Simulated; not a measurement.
A plane-wave DFT run (scalar-relativistic PAW potentials unless the input names others): input and command.

```yaml
crystal:
  lattice:
    - [0.0, 2.6883853219, 2.6883853219]
    - [2.6883853219, 0.0, 2.6883853219]
    - [2.6883853219, 2.6883853219, 0.0]
  atoms:
    - { symbol: Fe, position: [0.0, 0.0, 0.0], spin: 2.77 }
    - { symbol: Sb, position: [0.5, 0.5, 0.5] }
basis:
  ecutwfc: 420
kpoints:
  mp_grid: { grid: [18, 18, 18] }
hamiltonian:
  xc: pbe
scf:
  occupations: { method: gaussian, width: 0.1 }
  max_iter: 50
output:
  forces: true
  eigenvalues: true
  stress: true
magnetization:
  spin_polarized: [1, 2]
```

```bash
dft run input.yaml --threads 1 --pin off --max-ram 2560MiB --backend cpu --events-out ev --progress --plain --runs-dir out
```

Problem. What is wrong with this input?

Solution. The program refuses it, because of a value of the wrong type (magnetization.spin_polarized: true → [1, 2]). With the sound run's settings it is accepted.

Abridged log:
```
Error: YAML parse error: error: line 23 column 19: expected string scalar
  --> <input>:23:19
   |
21 |   stress: true
22 | magnetization:
23 |   spin_polarized: [1, 2]
   |                   ^ expected string scalar
```